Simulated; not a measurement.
Rocksalt alloy of MgO and CaO (8 of 32 Mg sites exchanged), 64 atoms

PAW, plane waves. PBEsol relaxation of volume and atoms (shape held) at the single k point (½, ½, ½); single points on the relaxed atoms at the Γ point alone, onto which points of the small cell's zone fold. Arrangement: random. No spin–orbit coupling unless named.

Relaxed structure:

```xyz
64
Lattice="8.7492 0.0000 0.0000 0.0000 8.7492 0.0000 0.0000 0.0000 8.7492" Properties=species:S:1:pos:R:3 pbc="T T T"
O     2.2807    0.0195    8.6983
O     2.1867    0.0910    4.4223
O     2.1965    4.3528    8.6493
O     2.0962    4.2632    4.4917
O     6.4524    0.0076    8.6448
O     6.5491    0.0093    4.4895
O     6.5666    4.3687    8.7066
O     6.6670    4.3633    4.4547
O     0.0237    2.2860    0.0273
O     0.0951    2.1817    4.3516
O     0.0069    6.4569    0.0057
O     0.0111    6.5441    4.3639
O     4.3562    2.1933    0.0891
O     4.2689    2.0883    4.2492
O     4.3694    6.5619    0.0129
O     4.3663    6.6606    4.3041
O     0.0837    8.7342    2.2921
O     0.0123    8.7134    6.4670
O     8.6642    4.3765    2.1939
O     8.7441    4.3907    6.5736
O     4.2813    8.7275    2.1676
O     4.3519    8.6391    6.5487
O     4.4672    4.3978    2.0813
O     4.3968    4.4823    6.6539
O     2.1613    2.0951    2.1339
O     2.0852    2.1648    6.6073
O     2.1754    6.6458    2.0568
O     2.1653    6.5669    6.6723
O     6.5867    2.2740    2.0672
O     6.6749    2.2012    6.6794
O     6.5731    6.4729    2.0476
O     6.5875    6.5490    6.6865
Ca    0.0131    8.7467    8.7318
Ca    4.3839    4.3782    4.3698
Ca    2.1755    6.5899    4.3869
Ca    6.5990    2.1865    4.3761
Ca    6.5771    6.5600    4.3904
Ca    2.1726    4.3548    2.1488
Ca    6.5428    8.7473    2.1689
Ca    4.3601    2.1665    6.5934
Mg    0.0574    0.0201    4.3957
Mg    8.7354    4.3707    8.7196
Mg    0.0002    4.3511    4.4097
Mg    4.3504    8.7232    8.7383
Mg    4.3145    8.7414    4.3697
Mg    4.3940    4.3945    8.7403
Mg    2.1827    2.1839    8.7400
Mg    2.1467    2.1453    4.3798
Mg    2.2044    6.5565    8.7262
Mg    6.5676    2.2380    8.7442
Mg    6.5444    6.5073    8.7289
Mg    2.1971    0.0126    2.1657
Mg    2.1806    8.7423    6.5693
Mg    2.1279    4.3714    6.6034
Mg    6.5645    8.7096    6.5803
Mg    6.5835    4.3727    2.0726
Mg    6.6199    4.4002    6.6284
Mg    0.0262    2.2148    2.1786
Mg    0.0199    2.2130    6.5752
Mg    8.7470    6.5240    2.1543
Mg    0.0045    6.5331    6.5941
Mg    4.3328    2.1474    2.1354
Mg    4.3683    6.5855    2.1018
Mg    4.3707    6.5746    6.6601
```

What are the mean bond lengths by pair (pairs within 1.2 times the sum of covalent radii, less contacts 15 % beyond the pair's median; cation–cation pairs of compounds aside; long ionic contacts are cut short by that bound)?

Ca–O 2.275 ± 0.046 Å (standard deviation, 48 bonds); Mg–O 2.160 ± 0.062 Å (standard deviation, 144 bonds).

What gap lies between the top filled and the lowest empty level in the single points?

HSE06 6.03 eV (3.2 min on 7 threads of Neoverse-V2).
